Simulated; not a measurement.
ZrSi in the CrB-type structure

**The experiment.** The Crystallography Open Database holds a cell as deposited of orthorhombic ZrSi (space group Cmcm), temperature not stated (1969): axes, shortest first, 3.748, 3.764, 9.917 Å, 17.49 Å³/atom.

The computed numbers are results of PBEsol, scalar-relativistic (no spin polarisation) in a plane-wave PAW code at 420 eV, Γ-centred 10×10×8 mesh, 0.05 eV Gaussian smearing. The datasets are the program's generated set soft_2.

```cif
data_structure
_symmetry_space_group_name_H-M 'Cmcm'
_symmetry_Int_Tables_number 63
_cell_length_a 3.7350
_cell_length_b 9.8777
_cell_length_c 3.7388
_cell_angle_alpha 90.000
_cell_angle_beta 90.000
_cell_angle_gamma 90.000
_cell_volume 137.94
loop_
_atom_site_label
_atom_site_type_symbol
_atom_site_symmetry_multiplicity
_atom_site_Wyckoff_symbol
_atom_site_fract_x
_atom_site_fract_y
_atom_site_fract_z
_atom_site_occupancy
Zr1 Zr 4 c 0.50000 0.64511 0.25000 1
Si1 Si 4 c 0.50000 0.92101 0.25000 1
```

The start was a prototype's sites filled with these elements; the Crystallography Open Database holds the compound in this structure.

The cell above was scaled in volume, and shape and atoms were relaxed at each volume within its symmetry. Energies are counted from the cell above.

```
V (Å³/atom)  ΔE (meV/atom)  P (GPa)
      16.55           14.1      6.8
      16.90            3.4      3.2
      17.24            0.0      0.0
      17.59            3.1     -2.9
      17.93           12.2     -5.5
```

(1) What do the points give for the equilibrium volume, the bulk modulus and its pressure derivative (third-order Birch–Murnaghan)?

Answer:

(1) V0 = 17.24 Å³/atom, B0 = 152 GPa, B0′ = 4.1.

B0·V0 = 152.2 GPa × 17.24 Å³ = 16.38 eV/atom sets the scale: near the minimum ΔE ≈ ½ B0 V0 x², with x = V/V0 − 1, and a pressure of 1.5 GPa squeezes the volume by about 1 %. At the ends of the curve: x = −4.0 % predicts 13.2 meV/atom and the run gives 14.1; x = +4.0 % predicts 13.1 meV/atom and the run gives 12.2. The lopsidedness is anharmonic: atoms resist being pushed together more than being pulled apart.

**Comparison.** The computed cell (3.735, 3.739, 9.878 Å, 17.24 Å³/atom) differs from the database's by −1.4 % in volume, about −0.5 % in length. PBEsol was built to cure PBE's overestimate of volumes, and the static lattice lacks thermal expansion. The run is a metal.

Wall times with 4 atoms in the input, where recorded: PBEsol single point, 17 s; PBEsol fixed-volume relaxation (4 runs), 24 to 26 s each. They ran on 4 threads (processor not recorded). The times give a sense of scale, and aren't a controlled comparison. The program was a development build.
